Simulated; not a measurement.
KH in the CsCl-type structure, relaxed with r2SCAN: 5 runs in a PAW code, each a construction of maximally localised Wannier functions. The symmetry is Pm-3m (No. 221, cubic); a = 3.364 Å in the conventional setting, 19.04 Å³ an atom. Around K lie 8 H at 2.91 Å; around H lie 8 K at 2.91 Å. Values at 0 K without nuclear motion; spin polarisation is off, and the phase may be a hypothetical one.

```
CELL_PARAMETERS angstrom
3.36441 0.00000 0.00000
0.00000 3.36441 0.00000
0.00000 0.00000 3.36441
ATOMIC_POSITIONS crystal
K 0.00000 0.00000 0.00000
H 0.50000 0.50000 0.50000
```

Windows count from the top of the filled bands; a dash means that no such window was set (without an outer window there is no disentanglement). Rows marked drawn have settings drawn at random (some not listed).

| functional | SCF mesh | trial orbitals | functions | mesh | window (eV) | frozen (eV) | settings | Ω total (Å²) | Ω invariant (Å²) | largest spread (Å²) | least projectability | interpolation miss of the model's filled bands (eV, to the nearest computed level) |
| --- | --- | --- | --- | --- | --- | --- | --- | --- | --- | --- | --- | --- |
| PBE | 6×6×6 | H s | 1 | 4×4×4 | – | – | chosen | 1.65 | 1.65 | 1.65 | 0.92 | 0.038 |
| PBE | 6×6×6 | H s | 1 | 8×8×8 | – | – | chosen | 1.81 | 1.81 | 1.81 | 0.92 | 0.002 |
| r2SCAN | 6×6×6 | H s | 1 | 6×6×6 | – | – | chosen | 1.68 | 1.68 | 1.68 | 0.92 | 0.006 |
| HSE06 | 6×6×6 | H s | 1 | 6×6×6 | – | – | chosen | 1.69 | 1.69 | 1.69 | 0.93 | – |

**Question.** Estimate from these rows what the further settings give.
```
functional  SCF mesh  trial orbitals  functions   mesh  window (eV)  frozen (eV)  settings
       PBE     6×6×6             H s          1  6×6×6            –            –     drawn
```

**Answer.**
```
functional  SCF mesh  trial orbitals  functions   mesh  window (eV)  frozen (eV)  settings  Ω total (Å²)  Ω invariant (Å²)  largest spread (Å²)  least projectability  interpolation miss of the model's filled bands (eV, to the nearest computed level)
       PBE     6×6×6             H s          1  6×6×6            –            –     drawn          1.77              1.77                 1.77                  0.92                                                                               0.008
```

For H s with PBE the spread goes 1.65 Å² (4×4×4), 1.81 Å² (8×8×8): finite differences on a coarse mesh understate it.

Timing: 5 timed runs behind this (inputs of 2 atoms) needed 0.5 to 34 s of wall time each (median 0.7 s), on 4 threads of Arm Neoverse V1. Launch command: `dft run input.yaml --threads 4 --pin off --max-ram 3686MiB --backend cpu --events-out ev --progress --plain --runs-dir out`. The hosts were shared, so the times are rough. The program was a development build.
